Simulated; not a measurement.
Computed with an electronic-structure code, DFT PBE, scalar-relativistic, plane waves, PAW. The screen uses 420 eV, coarse Γ-centred meshes (up to 0.6 Å⁻¹ on the start cell), Gaussian smearing of 0.2 eV, tolerances of 0.08 eV/Å and 0.8 GPa and 16 steps at most, with the symmetry of each start kept. Magnetic atoms start with parallel moments. Energies are free energies per atom, good to about 0.1 eV/atom between metallic cells, end volumes are rough, and groups of ends are read at 0.1 Å.

The elements of Mg4FeO3 can share one set of fixed sites in Pm-3m (No. 221) in more than one way. Two unrelaxed cells with guessed sizes:

First order: Mg on 1a and 3d; Fe on 1b; O on 3c.

Space group Pm-3m (No. 221). a = 4.798 Å, b = 4.798 Å, c = 4.798 Å, α = 90.00°, β = 90.00°, γ = 90.00°
```
atom  site  symmetry       x       y       z
  Mg    1a      m-3m  0.0000  0.0000  0.0000
  Mg    3d    4/mm.m  0.5000  0.0000  0.0000
  Fe    1b      m-3m  0.5000  0.5000  0.5000
   O    3c    4/mm.m  0.0000  0.5000  0.5000
```

Second order: Mg on 3c and 1a; Fe on 1b; O on 3d.

Space group Pm-3m (No. 221). a = 4.856 Å, b = 4.856 Å, c = 4.856 Å, α = 90.00°, β = 90.00°, γ = 90.00°
```json
{"atom": "Mg", "site": "3c", "symmetry": "4/mm.m", "x": "0.0000", "y": "0.5000", "z": "0.5000"}
{"atom": "Mg", "site": "1a", "symmetry": "m-3m", "x": "0.0000", "y": "0.0000", "z": "0.0000"}
{"atom": "Fe", "site": "1b", "symmetry": "m-3m", "x": "0.5000", "y": "0.5000", "z": "0.5000"}
{"atom": "O", "site": "3d", "symmetry": "4/mm.m", "x": "0.5000", "y": "0.0000", "z": "0.0000"}
```

Q: Which choice of sites is favoured after relaxing, and by what margin per atom?

A: The second ends lower, by about 0.63 eV/atom. Both keep their space group. The first ends at 14.0 Å³/atom with a = 4.816 Å. Around Mg on a site of symmetry m-3m lie 6 Mg at 2.41 Å; Mg on a site of symmetry 4/mmm is surrounded by 2 Mg at 2.41 Å and 4 O at 2.41 Å; around Fe lie 6 O at 2.41 Å; around O lie 2 Fe at 2.41 Å and 4 Mg at 2.41 Å. The second ends at 12.6 Å³/atom with a = 4.660 Å. Mg on a site of symmetry 4/mmm is surrounded by 2 Fe at 2.33 Å and 4 O at 2.33 Å; Mg on a site of symmetry m-3m has 6 O at 2.33 Å; Fe has 6 Mg at 2.33 Å; O is surrounded by 6 Mg at 2.33 Å. The lowest end of the whole screen lies 0.86 eV/atom under the better of the two.

No Hubbard U is applied to the 3d shell of Fe. Other magnetic orders may lie lower. Both are trial structures, held by their symmetry.

Of two of the runs behind this (PBE cell relaxation; inputs of 8 atoms), the shorter took 31 s of wall time and the longer 42 s, on one thread of Intel Xeon Platinum 8259CL (Skylake/Cascade Lake). Launch command: `dft run input.yaml --threads 1 --pin off --max-ram 2560MiB --backend cpu --events-out ev --progress --plain --runs-dir out`. The hosts were shared with other jobs. The program was a development build.
